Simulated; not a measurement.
This KHgF2 structure is the end of a relaxation. The cell was found from a structure generator's guess, not taken from experiment.

The calculation used DFT PBE, scalar-relativistic, plane waves, PAW. Cutoff 420 eV, Γ-centred mesh, Gaussian smearing, no spin polarisation.

```xyz
4
Lattice="3.7723 0.0000 0.0000 -1.8862 3.2669 0.0000 0.0000 0.0000 6.8465" Properties=species:S:1:pos:R:3 pbc="T T T"
K     0.0000    0.0000    1.6729
Hg    0.0000    2.1779    4.8489
F     0.0000    2.1779    0.3225
F     1.8862    1.0890    3.4126
```

The zero of energy is the elements' standard structures at the same level (F₂ as a molecule); no fitted shifts are applied. The references include crystalline Hg.

(1) Find its symmetry and describe it.

(2) What is its formation energy per atom?

(3) Is it a metal?

## Answers

(1) P3m1 (No. 156). Conventional cell: a = 3.772 Å, c = 6.847 Å. Around K lie 3 F at 2.56 Å and 3 F at 2.79 Å; Hg is surrounded by 1 F at 2.32 Å and 3 F at 2.61 Å; around F on its first site lie 1 Hg at 2.32 Å and 3 K at 2.56 Å; F on its second site is surrounded by 3 Hg at 2.61 Å and 3 K at 2.79 Å.

(2) −1.76 eV/atom. It lies below the elements, which doesn't yet make it stable against other compounds or structures.

(3) Yes, bands cross the Fermi level on the 12×12×8 mesh.

The last run used a 12×12×8 mesh (in the run's order of axes) for its 4-atom cell and Gaussian smearing of 0.10 eV. Spin–orbit coupling, which can matter for Hg, is left out. An odd number of electrons in the primitive cell allows no gap without spin; a larger cell or a magnetic state could open one. A later test with randomly moved atoms came back to the same energy, though modes that don't fit the test's cell weren't probed.

Wall-clock times with 4 atoms in the input, where recorded: PBE single point, 12 s; PBE cell relaxation (3 runs), 19 s to 7.6 min each. They ran on one thread of Intel Xeon at 2.5 GHz (Skylake/Cascade Lake). Launch command: `dft run input.yaml --threads 1 --pin off --max-ram 2560MiB --backend cpu --events-out ev --progress --plain --runs-dir out`. The times give a sense of scale, and aren't a controlled comparison. The hosts were shared with other jobs. The program was a development build.
